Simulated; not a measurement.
All numbers below come from DFT PBE, scalar-relativistic, plane waves, PAW. All cells share a 420 eV cutoff and Γ-centred k meshes spaced about 0.3 Å⁻¹ or finer (0.25 for metals, 2π included). No spin polarisation.

All energies are static (0 K, no zero-point motion).

Two relaxed structures of TaGeW6:

A.

```cif
data_structure
_symmetry_space_group_name_H-M 'P4/mmm'
_symmetry_Int_Tables_number 123
_cell_length_a 6.3464
_cell_length_b 6.3464
_cell_length_c 3.2234
_cell_angle_alpha 90.000
_cell_angle_beta 90.000
_cell_angle_gamma 90.000
_cell_volume 129.83
loop_
_atom_site_label
_atom_site_type_symbol
_atom_site_symmetry_multiplicity
_atom_site_Wyckoff_symbol
_atom_site_fract_x
_atom_site_fract_y
_atom_site_fract_z
_atom_site_occupancy
Ta1 Ta 1 a 0.00000 0.00000 0.00000 1
Ge1 Ge 1 c 0.50000 0.50000 0.00000 1
W1 W 4 k 0.74827 0.25173 0.50000 1
W2 W 2 f 0.00000 0.50000 0.00000 1
```

B.

```cif
data_structure
_symmetry_space_group_name_H-M 'P4mm'
_symmetry_Int_Tables_number 99
_cell_length_a 3.2477
_cell_length_b 3.2477
_cell_length_c 12.2802
_cell_angle_alpha 90.000
_cell_angle_beta 90.000
_cell_angle_gamma 90.000
_cell_volume 129.52
loop_
_atom_site_label
_atom_site_type_symbol
_atom_site_symmetry_multiplicity
_atom_site_Wyckoff_symbol
_atom_site_fract_x
_atom_site_fract_y
_atom_site_fract_z
_atom_site_occupancy
Ta1 Ta 1 a 0.00000 0.00000 0.00622 1
Ge1 Ge 1 b 0.50000 0.50000 0.13023 1
W1 W 1 b 0.50000 0.50000 0.62291 1
W2 W 1 a 0.00000 0.00000 0.75133 1
W3 W 1 a 0.00000 0.00000 0.24491 1
W4 W 1 b 0.50000 0.50000 0.36944 1
W5 W 1 b 0.50000 0.50000 0.87746 1
W6 W 1 a 0.00000 0.00000 0.49749 1
```

Question: Which arrangement of the elements on these sites is preferred, and by what margin?

Answer: B is lower, by 69 meV/atom. The two share one framework of sites and differ in which element sits where. A has space group P4/mmm (No. 123), 16.2 Å³/atom and no gap on its mesh; B has space group P4mm (No. 99), 16.2 Å³/atom and no gap. Counting Ta or W atoms around Ge (for each partner element, those within 1.25 times its shortest distance or 1.15 times the sum of covalent radii, where it is the nearest in units of that sum or under 1.3; a plus sign parts groups by distance over the sum of covalent radii), A has Ge 8+4 and B has Ge 10. Even the lower one lies +0.09 eV/atom against the reference forms of the elements (uncorrected), so neither is stable at this level. In A, Ta is surrounded by 8 W at 2.78 Å, 4 W at 3.17 Å and 2 Ta at 3.22 Å; Ge has 8 W at 2.75 Å, 4 W at 3.17 Å and 2 Ge at 3.22 Å; W on a site of symmetry m2m is surrounded by 2 Ge at 2.75 Å, 4 W at 2.76 Å, 2 Ta at 2.78 Å and 6 W at 3.15–3.22 Å; 1 more site not described. In B, around Ta lie 4 Ge at 2.76 Å, 5 W at 2.79–2.93 Å, 1 W at 3.13 Å and 4 Ta at 3.25 Å; Ge has 4 W at 2.69 Å, 4 Ta at 2.76 Å, 1 W at 2.94 Å, 1 W at 3.10 Å and 4 Ge at 3.25 Å; W on its first site has 8 W at 2.77–2.79 Å and 6 W at 3.11–3.25 Å; 5 more sites not described. Both come from trial cells of a structure search.

Spin–orbit coupling, which can matter for Ta and W, is left out. With atoms moved at random, A and B came back.

Wall-clock times, where recorded: PBE cell relaxation (2 runs, 8 atoms), 2.6 to 5 min each on one thread; PBE phonon run, 35 min on 3 threads. They ran on Arm Neoverse V2. Launch command of the longest: `dft run input.yaml --threads 3 --pin off --max-ram 7680MiB --backend cpu --events-out ev --progress --plain --runs-dir out`. This isn't a like-for-like benchmark. The hosts were shared with other jobs. The program was a development build.
